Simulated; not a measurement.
## 45Sc NMR of the central transition in ScF3

Cell: a measured structure from the Crystallography Open Database (COD) whose atoms were relaxed with PBE, the cell held.

Space group P6_3/mmc (No. 194); a = 7.8163, c = 8.0229 Å, γ = 120.00°.

```
site  Wyckoff  site symmetry       x       y       z
  Sc       6g          .2/m.  0.5000  0.0000  0.0000
  F7       6h            mm2  0.5075  0.4925  0.2500
 F13      12k            .m.  0.4245  0.2123  0.9915
```

One atom of each set is listed.

The numbers come from a DFT calculation (PBE, plane waves and PAW (field gradients read without the response of the frozen cores, which leaves them typically 4 to 6 % off), scalar-relativistic, 420 eV cutoff, Γ-centred 3×3×3 k-points, Fermi–Dirac smearing 0.02 eV).

45Sc has I = 7/2 and Q = -220.0 mb (Pyykkö 2018); at 14.1 T its Larmor frequency is ν₀ = 146.1 MHz. Only the quadrupole interaction is simulated: positions count from each site's isotropic chemical shift, and J coupling is left out, as are shift anisotropy and dipolar coupling, which fast spinning averages.

Question: What does the 45Sc spectrum (fast magic-angle spinning) show for each site?

Answer: 

| site | first shell | C_Q (MHz) | η | P_Q (MHz) | δ_QIS (ppm) | breadth (kHz) |
| --- | --- | --- | --- | --- | --- | --- |
| Sc | 6 F at 2.01–2.02 Å | -2.74 | 0.23 | 2.77 | -0.915 | 0.303 |

δ_QIS = −(ν_Q²/30ν₀²)[I(I+1) − 3/4](1 + η²/3) × 10⁶ ppm with ν_Q = 3|C_Q|/[2I(2I−1)]; it falls as 1/B₀² in ppm, and the breadth as 1/B₀ in kHz.

Run time: the run behind this (24 atoms in its input) took 27 s of wall time on one thread of Arm Neoverse V2. The command was `dft run input.yaml --threads 1 --pin off --max-ram 3072MiB --backend cpu --events-out ev --progress --plain --runs-dir out`. The host was shared, and the program was a development build.
